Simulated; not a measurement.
All numbers below come from DFT PBE, scalar-relativistic, plane waves, PAW. All cells share a 420 eV cutoff and Γ-centred k meshes spaced at most about 0.3 Å⁻¹ (2π included). No spin polarisation.

Temperature and zero-point effects are left out.

Compare these two cells of GaCoC₆N₆, each relaxed at this level.

1. Space group Fm-3m (No. 225), cubic, a = 10.136 Å. Ga is surrounded by 6 N at 2.03 Å; around Co lie 6 C at 1.87 Å; around C lie 1 N at 1.16 Å and 1 Co at 1.87 Å; around N lie 1 C at 1.16 Å and 1 Ga at 2.03 Å.

2. Space group Fm-3m (No. 225), cubic, a = 10.349 Å. Ga is surrounded by 6 C at 2.14 Å; Co is surrounded by 6 N at 1.88 Å; C is surrounded by 1 N at 1.16 Å and 1 Ga at 2.14 Å; around N lie 1 C at 1.16 Å and 1 Co at 1.88 Å.

Task: Which arrangement of the elements on these sites is preferred, and by what margin?

Result: Cell 1 is lower, by 225 meV/atom. The two share one framework of sites and differ in which element sits where. Cell 1 has space group Fm-3m (No. 225), 18.6 Å³/atom and a gap of 4.09 eV on its mesh; cell 2 has space group Fm-3m (No. 225), 19.8 Å³/atom and a gap of 2.64 eV. The shortest distance is 1.16 Å (C–N) in cell 1 and 1.16 Å (C–N) in cell 2. The denser one is the lower, and pressure would at first widen the difference. Even the lower one lies +0.24 eV/atom against the reference forms of the elements (uncorrected), so neither is stable at this level. Both come from invented guesses.

Kohn–Sham gaps at this level usually fall short of measured ones. Cells relaxed within their symmetry can be saddle points.
